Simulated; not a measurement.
**Structure optimisation: nickel, hcp**

The calculation used DFT, r2SCAN, plane waves (500 eV) with PAW, scalar-relativistic. (PAW data from PBE, frozen cores regenerated.)

k-point mesh 14×14×8, Fermi-Dirac smearing 0.1 eV, no spin polarisation. Cell and atoms relax.

Starting structure:

```
CELL_PARAMETERS angstrom
2.49176 0.00000 0.00000
-1.24588 2.15792 0.00000
0.00000 0.00000 4.06904
ATOMIC_POSITIONS crystal
Ni 0.33333 0.66667 0.25000
Ni 0.66667 0.33333 0.75000
```

The pressure at the start is -9.2 GPa. By how much does the volume change?

From 10.94 to 10.45 Å³ per atom, -4.5 %. The final cell has a = 2.446 Å, c = 4.034 Å (c/a = 1.649).

How much energy does the relaxation gain?

15.3 meV per atom.

Spin polarisation is off here; a magnetic state may lie lower.

The r2SCAN relaxation behind this (2 atoms in its input) needed 69 s (wall time) on one thread of Intel Xeon Platinum 8259CL (Skylake/Cascade Lake). The host was shared, so the time is rough. The program was a development build.
